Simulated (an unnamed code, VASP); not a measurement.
One calculation of Co, two programs

```
CELL_PARAMETERS angstrom
2.22477 0.00000 0.00000
0.00000 2.22477 0.00000
0.00000 0.00000 2.22477
ATOMIC_POSITIONS crystal
Co 0.00000 0.00000 0.00000
```

The cell was built by a generator and needn't be a form met in nature.

Alike in both runs: functional LDA; k mesh 14 × 14 × 14; occupations fermi-dirac, width 0.1 eV; no spin polarisation.

The unnamed code relaxed the structure, and its values are those at the end. VASP's run is a single point on that final structure, the one shown.

|  | VASP | unnamed code |
| --- | --- | --- |
| version | VASP 6.6.1 | unnamed code |
| potentials or method | VASP PAW LDA potentials, release 64 (Co) | plane waves (420 eV) with PAW, scalar-relativistic |
| plane-wave cutoff (eV) | 520 | 420 |
| valence electrons in the cell | 9 | 17 |

|  | VASP | unnamed code | unnamed code less VASP |
| --- | --- | --- | --- |
| pressure (GPa) | -1.0 | 0.0 | +1.03 |

The two sets of potentials don't hold the same shells in valence. The unnamed code warned: «pseudo_functional_mismatch».

Caveats: the run has no spin polarisation. Spin polarisation is off, so any magnetic state and its effect on volume and gap are missing.

Run times:

- unnamed code: 5.9 s of wall time on 2 threads of an Arm Neoverse V1.

Each run was timed once on a shared host, so it is rough. The unnamed code's time covers its whole relaxation, of 8 steps. The unnamed code was a development build. These times show the scale of the cost.
